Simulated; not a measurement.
Piezoelectric tensor of LaY₃O₆

The calculation used an electronic-structure code, DFT PBE, scalar-relativistic, plane waves, PAW. Cutoff 420 eV, 6×6×2 k-points (Γ-centred), fixed occupations. No spin polarisation.

Relaxed structure:
```yaml
crystal:
  lattice:
    - [3.74329, 0.00000, 0.00000]
    - [-1.87165, 3.24178, 0.00000]
    - [0.00000, 0.00000, 11.93945]
  atoms:
    - { symbol: La, position: [0.33333, 0.66667, 0.11963] }
    - { symbol: Y, position: [0.66667, 0.33333, 0.37986] }
    - { symbol: Y, position: [0.66667, 0.33333, 0.86354] }
    - { symbol: Y, position: [0.33333, 0.66667, 0.62195] }
    - { symbol: O, position: [0.66667, 0.33333, 0.18709] }
    - { symbol: O, position: [0.66667, 0.33333, 0.67438] }
    - { symbol: O, position: [0.33333, 0.66667, 0.33581] }
    - { symbol: O, position: [0.33333, 0.66667, 0.81886] }
    - { symbol: O, position: [0.00000, 0.00000, 0.99220] }
    - { symbol: O, position: [0.00000, 0.00000, 0.50668] }
```

The structure comes from a generated guess, relaxed at this level; another structure or a mixture of phases may lie lower.

Problem. Give the relaxed-ion proper piezoelectric stress tensor e_iJ (C/m², Voigt columns xx yy zz yz xz xy).

Solution.
```
x    0.000  0.000  0.000  0.000 -0.298  0.257
y    0.257 -0.257  0.000 -0.298  0.000  0.000
z   -0.445 -0.445 -0.357  0.000  0.000  0.000
```
Signs follow the orientation of the cell as given.

Problem. With the elastic constants (GPa, Voigt order)
C11 = 217.2, C12 = 135.6, C13 = 87.5, C14 = 46.3, C22 = 217.2, C23 = 87.5, C24 = -46.3, C33 = 155.4, C44 = 69.5, C55 = 69.5, C56 = 46.3, C66 = 40.8 GPa; the others vanish.
find the strain coefficients d = e·C⁻¹ (pC/N).

Solution.
```
x     0.0   0.0   0.0   0.0 -34.9  45.9
y    22.9 -22.9   0.0 -34.9   0.0   0.0
z    -1.0  -1.0  -1.2   0.0   0.0   0.0
```

Time and hardware: the PBE elastic-constant run behind this (10 atoms in its input) took 38 min of wall time on one thread of Intel Xeon at 2.5 GHz (Skylake/Cascade Lake), with a peak memory of 0.58 GiB. Launch command: `dft run input.yaml --threads 1 --pin off --max-ram 2560MiB --backend cpu --events-out ev --progress --plain --runs-dir out`. The host was shared with other jobs. The program was a development build.
